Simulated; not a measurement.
Computed with an electronic-structure code, DFT PBE, scalar-relativistic, plane waves, PAW. Several structures of Al3As were relaxed, and the powder pattern of one of them was computed from 10° to 70° in 2θ (λ = 1.5406 Å; lines under 1 % are left out).

Cu Kα1 powder pattern (kinematic, no thermal factors).
2θ (°) (relative intensity): 16.43 (26), 24.75 (9), 32.77 (100), 33.21 (48), 33.83 (19), 36.87 (15), 41.49 (9), 41.85 (3), 47.02 (36), 47.35 (70), 47.81 (7), 50.14 (6), 50.76 (1), 53.85 (4), 54.15 (6), 58.77 (36), 61.74 (3), 64.75 (3), 68.68 (11), 69.31 (2), 69.71 (5)

Question: Which structure gives it?
A.

```
Al As
1.0
    -2.02512    2.02512    4.25359
     2.02512   -2.02512    4.25359
     2.02512    2.02512   -4.25359
Al As
3 1
Direct
  0.50000 0.50000 0.00000
  0.25000 0.75000 0.50000
  0.75000 0.25000 0.50000
  0.00000 0.00000 0.00000
```

B.

```
Al As
1.0
     5.22306    0.00000    0.00000
     0.00000    5.22306    0.00000
     0.00000    0.00000    5.22306
Al As
6 2
Direct
  0.00000 0.50000 0.25000
  0.00000 0.50000 0.75000
  0.25000 0.00000 0.50000
  0.75000 0.00000 0.50000
  0.50000 0.75000 0.00000
  0.50000 0.25000 0.00000
  0.00000 0.00000 0.00000
  0.50000 0.50000 0.50000
```

C.

```
Al As
1.0
     2.73089    0.00000    0.00000
     0.00000    2.73089    0.00000
     0.00000    0.00000   10.78300
Al As
3 1
Direct
  0.00000 0.00000 0.75319
  0.00000 0.00000 0.24681
  0.00000 0.00000 0.50000
  0.00000 0.00000 0.00000
```

D.

```
Al As
1.0
     4.76722    0.00000    0.00000
     0.00000    5.88722    0.00000
     0.00000    0.00000    5.01987
Al As
6 2
Cartesian
  0.0000 1.5157 4.2929
  0.0000 4.3715 4.2929
  2.3836 4.4593 0.7269
  2.3836 1.4279 0.7269
  2.3836 0.0000 3.3638
  0.0000 2.9436 1.6560
  0.0000 0.0000 1.9846
  2.3836 2.9436 3.0353
```

Answer: C. Its strongest line, at 2θ = 32.77°, has d = λ/(2 sin θ) = 2.731 Å and is the (1 0 0) reflection of the conventional P4/mmm cell with a = 2.731 Å, c = 10.783 Å. The others have their strongest lines at 37.8° (A); 42.4° (B); 40.2° (D).

The cells needn't be stable.
